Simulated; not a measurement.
**MnO, settings compared**

Run with:

```bash
dft run input.yaml --threads 1 --pin off --max-ram 2560MiB --backend cpu --events-out ev --progress --plain --runs-dir out
```

Input:

```yaml
crystal:
  lattice:
    - [4.5360684, 2.2680342, 2.2680342]
    - [2.2680342, 4.5360684, 2.2680342]
    - [2.2680342, 2.2680342, 4.5360684]
  atoms:
    - { symbol: Mn, position: [0.0, 0.0, 0.0], spin: 4.1 }
    - { symbol: Mn, position: [0.5, 0.5, 0.5], spin: -4.1 }
    - { symbol: O, position: [0.25, 0.25, 0.25] }
    - { symbol: O, position: [0.75, 0.75, 0.75] }
kpoints:
  mp_grid: { grid: [7, 7, 7], shift: [0, 0, 0] }
magnetization:
  spin_polarized: true
scf:
  occupations: { method: gaussian, width: 0.0104 }
hamiltonian:
  pseudopotentials: { kind: paw }
  xc: pbe
basis:
  ecutwfc: 420
output:
  forces: true
  stress: true
  eigenvalues: true
```

Origin of the cell: a known structure type with other elements, at an estimated volume, so it need not be a known compound.

Output of this run (shortened):

```
SCF iter   1: F=—  HF=-8933.832747 eV  Δρ=1.11e-1  dr2=1.30e1  dr2_m=1.73e0  M=0.000 μB ∫|m|=8.823 μB
SCF iter   2: F=—  HF=-8932.632982 eV  Δρ=4.76e-2  dr2=1.07e0  dr2_m=7.18e-1  M=0.000 μB ∫|m|=9.230 μB  defer=160
SCF iter   3: F=—  HF=-8932.403183 eV  Δρ=3.01e-2  dr2=1.58e-1  dr2_m=3.31e-1  M=0.000 μB ∫|m|=9.148 μB  defer=168
SCF iter   4: F=—  HF=-8932.535731 eV  Δρ=1.69e-2  dr2=1.01e-1  dr2_m=9.45e-2  M=0.000 μB ∫|m|=9.172 μB  defer=168
SCF iter   5: F=—  HF=-8932.560608 eV  Δρ=2.41e-3  dr2=4.56e-3  dr2_m=1.31e-3  M=0.000 μB ∫|m|=9.160 μB  defer=168
SCF iter   6: F=—  HF=-8932.563777 eV  Δρ=4.41e-4  dr2=1.51e-4  dr2_m=3.94e-5  M=0.000 μB ∫|m|=9.158 μB  defer=164
SCF iter   7: F=—  HF=-8932.564428 eV  Δρ=4.92e-5  dr2=1.19e-6  dr2_m=7.64e-7  M=0.000 μB ∫|m|=9.158 μB  defer=162
SCF iter   8: F=—  HF=-8932.564444 eV  Δρ=7.95e-6  dr2=3.40e-8  dr2_m=1.94e-8  M=0.000 μB ∫|m|=9.158 μB  defer=162
SCF iter   9: F=-8932.564444 eV  HF=-8932.564444 eV  Δρ=3.79e-6  dr2=1.02e-8  dr2_m=4.17e-9  M=0.000 μB ∫|m|=9.158 μB
SCF 1 converged in 9 iterations: F = -8932.564444 eV  dr2 = 1.02e-8
SCF converged after 9 iterations
Magnetization: 0.0000 μB (21.0000 up, 21.0000 down)
Absolute magnetization: 9.1591 μB (∫|ρ↑−ρ↓|, with the PAW one-centre terms)
Spin contamination: 4.7753 ħ² per cell (⟨S²⟩ above its minimum at these occupations)
Per-site moments (μB) at R_I (Å): [(4.129185, 0.935564), (-4.129185, 0.935564), (4.209e-16, 0.935564), (-4.080e-16, 0.935564)]
Free energy (F): -8932.564444 eV
Harris-Foulkes:  -8932.564444 eV  (|F-HF|=8.47e-9)
Internal energy: -8932.564444 eV  (E = F + TS)
E sigma→0 (E₀):  -8932.564444 eV
Fermi energy:    11.828733 eV
--- Per-component energies (eV) ---
  E_band       = -533.849396
  E_kinetic    = 944.306357
  E_local      = -4600.969587  (includes V_loc(G=0)·N_el)
  E_nonlocal   = 605.166837
  E_hartree    = 1840.308993
  E_xc         = -367.786775
  E_vxc        = -469.663992  (∫ρ·V_xc dr)
  E_paw        = -2932.180338  (= ΣΔE_a)
  E_vpaw       = -693.308718  (= ΣTr[D̂ρ^β])
  E_aug_tail   = 0.004764  (compensation charges beyond the density's cutoff)
  E_ewald      = -4421.414694
  E_smearing   = -0.000000  (= −TS)
  Σ components = -8932.564444   (vs F -8932.564444, Δ=0.00e0)
--- Forces (eV/Å), atoms counted from 1 ---
  atom   1  Mn     0.000000     0.000000     0.000000
  atom   2  Mn     0.000000     0.000000    -0.000000
  atom   3  O     -0.000000    -0.000000    -0.000000
  atom   4  O      0.000000     0.000000     0.000000
  max |Σ_I F_I| component: 0.0 eV/Å
--- Stress (GPa, compression-positive) ---
       -8.430345      -1.385827      -1.385827
       -1.385827      -8.430345      -1.385827
       -1.385827      -1.385827      -8.430345
  P = ⅓ Tr σ = -8.4303 GPa (-84.303 kbar)
```

The same input was run again with these changes:

1. `hamiltonian.hubbard` default → { sites: [{ species: Mn, l: d, u_eff: 2.0 }], double_counting: amf }; `hamiltonian.xc` pbe → rpbe
2. `basis.ecutrho_ratio` default → 12; `scf.eigensolver.kind` default → davidson
3. `hamiltonian.xc` pbe → rpbe
4. `crystal.lattice` scaled; `scf.max_iter` default → 60

```json
{"run": "base", "end": "converged", "SCF iterations": "9", "P (GPa)": "-8.43", "max force component (eV/Å)": "0.000", "moment (μB)": "0.00", "ΔE(σ→0) (meV/atom)": "0"}
{"run": "1", "end": "converged", "SCF iterations": "14", "P (GPa)": "-3.75", "max force component (eV/Å)": "0.000", "moment (μB)": "0.00", "ΔE(σ→0) (meV/atom)": "–"}
{"run": "2", "end": "converged", "SCF iterations": "10", "P (GPa)": "-8.43", "max force component (eV/Å)": "0.000", "moment (μB)": "0.00", "ΔE(σ→0) (meV/atom)": "0.00"}
{"run": "3", "end": "converged", "SCF iterations": "8", "P (GPa)": "-3.67", "max force component (eV/Å)": "0.000", "moment (μB)": "0.00", "ΔE(σ→0) (meV/atom)": "–"}
{"run": "4", "end": "converged", "SCF iterations": "20", "P (GPa)": "-2.13", "max force component (eV/Å)": "0.000", "moment (μB)": "0.00", "ΔE(σ→0) (meV/atom)": "–"}
```

Energies are compared only where functional, datasets, charge and starting cell are the same.

Not properties of the system: run 4 (a lattice typed in bohr).

Caveats of the base run: one start, so the magnetic state may not be the lowest.

Run 1: forces of this functional can be a tenth off on datasets made under PBE.
Run 3: forces of this functional can be a tenth off on datasets made under PBE.
Run 4: the program can leave such a cell on a higher state.

The base run ran for 6.3 s on 1 thread of Intel(R) Xeon(R) Platinum 8259CL CPU @ 2.50GHz (Skylake/Cascade Lake) (shared host), peak memory 0.46 GiB, from the program's own first density.
